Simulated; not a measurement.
# KNbO3: the cost of one run

Method: DFT PBEsol, frozen-core PAW, scalar-relativistic unless said.

3 further runs of the same task are left out: 2 that didn't finish, 1 set aside as unsound or not needed.

## Step 1: The starting structure

The structure is tetragonal, space group P4mm (No. 99). The conventional cell has a = 3.996 Å, b = 3.996 Å, c = 4.063 Å, α = 90.00°, β = 90.00°, γ = 90.00°. K (site symmetry 4mm) is surrounded by 12 O at 2.79 to 2.91 Å. Nb (site symmetry 4mm) has 6 O at 1.85 to 2.21 Å as nearest neighbours. Around O (site symmetry 4mm) lie 2 Nb at 1.85 to 2.21 Å. Around O (site symmetry 2mm) lie 2 Nb at 2.00 Å and 4 K at 2.79 to 2.91 Å.

Coordinates:

```
CELL_PARAMETERS angstrom
3.99600 0.00000 0.00000
0.00000 3.99600 0.00000
0.00000 0.00000 4.06300
ATOMIC_POSITIONS crystal
K 0.00000 0.00000 0.01800
Nb 0.50000 0.50000 0.50000
O 0.50000 0.50000 0.04400
O 0.50000 0.00000 0.54000
O 0.00000 0.50000 0.54000
```

Cartesian axes are those of the input's lattice vectors. The structure goes back to a database entry.

## Step 2: Cell and atoms relaxed, PAW

input.yaml reads:

```yaml
crystal:
  lattice:
    - [3.996, 0.0, 0.0]
    - [0.0, 3.996, 0.0]
    - [0.0, 0.0, 4.063]
  atoms:
    - { symbol: K, position: [0.0, 0.0, 0.018] }
    - { symbol: Nb, position: [0.5, 0.5, 0.5] }
    - { symbol: O, position: [0.5, 0.5, 0.044] }
    - { symbol: O, position: [0.5, 0.0, 0.54] }
    - { symbol: O, position: [0.0, 0.5, 0.54] }
kpoints:
  mp_grid: { grid: [8, 8, 8] }
scf:
  occupations: { method: fermi_dirac, width: 0.08 }
hamiltonian:
  xc: pbesol
  pseudopotentials: { kind: paw }
relax:
  f_tol: 0.002
  max_steps: 80
  cell: {}
output:
  forces: true
  stress: true
```

Started as:

```
$ dft run input.yaml --threads 2 --pin off --max-ram 6144MiB --backend cpu --events-out ev --progress --plain --runs-dir out
```

Q: Estimate wall time and peak memory on 2 threads of Arm Neoverse V1, shared host.

About 50 s, with a peak of 0.45 GiB.
